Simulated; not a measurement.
**EuF2, relaxed from a CdCl2-type start to space group Fm-3m (read at 0.02 Å)**

Level of theory: DFT, PBE+U (U_eff = 6 eV on Eu 4f), scalar-relativistic, collinear spin; plane waves to 420 eV with PAW datasets, 8×8×8 k-mesh, Gaussian smearing of 0.05 eV; PAW files: the program's generated set soft_2.

```
CELL_PARAMETERS angstrom
2.08734 1.20513 3.41354
-2.08734 1.20513 3.41354
0.00000 -2.41026 3.41354
ATOMIC_POSITIONS crystal
Eu 0.00000 0.00000 0.00000
F 0.24989 0.24989 0.24989
F 0.75011 0.75011 0.75011
```

The start was a prototype's sites filled with these elements; the Crystallography Open Database holds the compound in this structure.

The geometry is fixed. Moments are started on Eu in several ways. q is the propagation vector of an order in a doubled cell, in units of this cell's reciprocal vectors; doubled cells take an equivalent mesh or are counted from a ferromagnetic run in the same cell, unless said otherwise. Energies count from the first row, the state in which the cell was relaxed.

The starts:
- ferromagnetic
- no spin polarisation
- antiparallel, q = (0, 0, 1/2)
- antiparallel, q = (0, 1/2, 1/2)
- antiparallel, q = (1/2, 1/2, 1/2)

Q: Which start ends lowest?

A: None is resolved: all magnetic starts end within 0.3 meV/atom of each other.

```json
{"start": "ferromagnetic", "largest typed moment (μB)": "7.46*", "ΔE (meV/atom)": "0.0", "gap on the mesh (eV)": "2.54", "P (GPa)": "0.0", "final spin moments (μB)": "Eu 6.79"}
{"start": "no spin polarisation", "largest typed moment (μB)": "0.00", "ΔE (meV/atom)": "3025.8", "gap on the mesh (eV)": "metal", "P (GPa)": "-2.3", "final spin moments (μB)": "none"}
{"start": "antiparallel, q = (0, 0, 1/2)", "largest typed moment (μB)": "7.00*", "ΔE (meV/atom)": "-0.2", "gap on the mesh (eV)": "2.74", "P (GPa)": "0.0", "final spin moments (μB)": "Eu 6.79, -6.79"}
{"start": "antiparallel, q = (0, 1/2, 1/2)", "largest typed moment (μB)": "7.00*", "ΔE (meV/atom)": "-0.3", "gap on the mesh (eV)": "2.71", "P (GPa)": "0.0", "final spin moments (μB)": "Eu 6.79, -6.79"}
{"start": "antiparallel, q = (1/2, 1/2, 1/2)", "largest typed moment (μB)": "7.00*", "ΔE (meV/atom)": "-0.2", "gap on the mesh (eV)": "2.74", "P (GPa)": "0.0", "final spin moments (μB)": "Eu 6.79, -6.79"}
```

A star marks runs that didn't start from the typed moments alone: they went on from the state of an earlier run.

The row without spin polarisation prices the pairing of the open shell's electrons, in one of several fillings that the shell can take under U, not a magnetic ordering energy.

Only orders that fit these small cells were tried, so the real crystal's order may be another.

Hund's first rule gives Eu²⁺ with 7 f electrons 7 unpaired spins, a spin moment of 7 μB; the run has 6.79 μB on Eu (atomic spheres) and 7.02 f electrons on orthogonalised orbitals. The moment is close to the ion's, so in this run the shell is localised and nearly fully polarised.

Spin–orbit coupling is left out. Site moments are of spin, integrated over atomic spheres.

Cost: 7 of the runs behind this (inputs of 3 to 6 atoms) took 4.9 to 29 s of wall time each (median 25 s), on 2 threads of Arm Neoverse V1. Of these: PBE+U single point, 9.1 s; PBE+U fixed-volume relaxation, 29 s. Launch command: `dft run input.yaml --threads 2 --pin off --max-ram 2662MiB --backend cpu --events-out ev --progress --plain --runs-dir out`. The times give a sense of scale, and aren't a controlled comparison. The hosts were shared, and the program was a development build.
